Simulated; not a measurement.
Method: DFT PBE, scalar-relativistic, plane waves, PAW. All cells share a 420 eV cutoff and Γ-centred k meshes spaced about 0.3 Å⁻¹ or finer (0.25 for metals, 2π included). No spin polarisation.

Relaxed forms of Mg₃BeTe₄:

Cell 1.

```cif
data_structure
_symmetry_space_group_name_H-M 'P-43m'
_symmetry_Int_Tables_number 215
_cell_length_a 6.6212
_cell_length_b 6.6212
_cell_length_c 6.6212
_cell_angle_alpha 90.000
_cell_angle_beta 90.000
_cell_angle_gamma 90.000
_cell_volume 290.28
loop_
_atom_site_label
_atom_site_type_symbol
_atom_site_symmetry_multiplicity
_atom_site_Wyckoff_symbol
_atom_site_fract_x
_atom_site_fract_y
_atom_site_fract_z
_atom_site_occupancy
Mg1 Mg 3 d 0.50000 0.00000 0.00000 1
Be1 Be 1 a 0.00000 0.00000 0.00000 1
Te1 Te 4 e 0.22562 0.22562 0.22562 1
```

Cell 2.

```cif
data_structure
_symmetry_space_group_name_H-M 'P3m1'
_symmetry_Int_Tables_number 156
_cell_length_a 4.2083
_cell_length_b 4.2083
_cell_length_c 13.7758
_cell_angle_alpha 90.000
_cell_angle_beta 90.000
_cell_angle_gamma 120.000
_cell_volume 211.28
loop_
_atom_site_label
_atom_site_type_symbol
_atom_site_symmetry_multiplicity
_atom_site_Wyckoff_symbol
_atom_site_fract_x
_atom_site_fract_y
_atom_site_fract_z
_atom_site_occupancy
Mg1 Mg 1 c 0.66667 0.33333 0.13576 1
Mg2 Mg 1 c 0.66667 0.33333 0.64260 1
Mg3 Mg 1 c 0.66667 0.33333 0.38824 1
Be1 Be 1 a 0.00000 0.00000 0.91385 1
Te1 Te 1 a 0.00000 0.00000 0.74431 1
Te2 Te 1 b 0.33333 0.66667 0.98253 1
Te3 Te 1 b 0.33333 0.66667 0.49989 1
Te4 Te 1 a 0.00000 0.00000 0.24682 1
```

Cell 3.

```cif
data_structure
_symmetry_space_group_name_H-M 'Pmn2_1'
_symmetry_Int_Tables_number 31
_cell_length_a 8.9038
_cell_length_b 7.7023
_cell_length_c 7.2758
_cell_angle_alpha 90.000
_cell_angle_beta 90.000
_cell_angle_gamma 90.000
_cell_volume 498.97
loop_
_atom_site_label
_atom_site_type_symbol
_atom_site_symmetry_multiplicity
_atom_site_Wyckoff_symbol
_atom_site_fract_x
_atom_site_fract_y
_atom_site_fract_z
_atom_site_occupancy
Mg1 Mg 4 b 0.25238 0.67064 0.49939 1
Mg2 Mg 2 a 0.00000 0.15635 0.49662 1
Be1 Be 2 a 0.00000 0.82969 0.99910 1
Te1 Te 2 a 0.00000 0.82397 0.33876 1
Te2 Te 2 a 0.00000 0.13179 0.88450 1
Te3 Te 4 b 0.27131 0.32136 0.38611 1
```

Their energies and Kohn–Sham gaps, in order of energy:

| row | ΔE (meV/atom) | gap on mesh (eV) |
| --- | --- | --- |
| a | 0 | 2.44 |
| b | 64 | 2.29 |
| c | 102 | 0.56 |

Question: Which row belongs to which cell?

Answer: Row a is cell 3, row b is cell 1, row c is cell 2. Counting Te atoms around Be and Mg (those within 1.25 times the shortest such distance or 1.15 times the sum of covalent radii; a plus sign parts nearer from farther groups; a slash parts the counts of unlike sites): cell 1 (P-43m, 36.3 Å³/atom) has Mg 4, Be 4; cell 2 (P3m1, 26.4 Å³/atom) has Mg 3+3/6, Be 1+3; cell 3 (Pmn2_1, 31.2 Å³/atom) has Mg 4, Be 4.

Gaps are read on each cell's k mesh and can be smaller between its points; Kohn–Sham gaps at this level usually fall short of measured ones. The missing spin–orbit coupling can work the other way here. These runs have no spin–orbit coupling, which can matter for Te. With atoms moved at random, cell 3 came back. Cell 1 and cell 2 had no clear such test and can be saddle points.

Time and hardware: 3 of the runs behind this (PBE cell relaxation; inputs of 8 to 16 atoms) needed 28 s to 5.8 min of wall time each, on one thread of Intel Xeon 6975P-C (Granite Rapids). Launch command: `dft run input.yaml --threads 1 --pin off --max-ram 2560MiB --backend cpu --events-out ev --progress --plain --runs-dir out`. The hosts were shared with other jobs. The program was a development build.
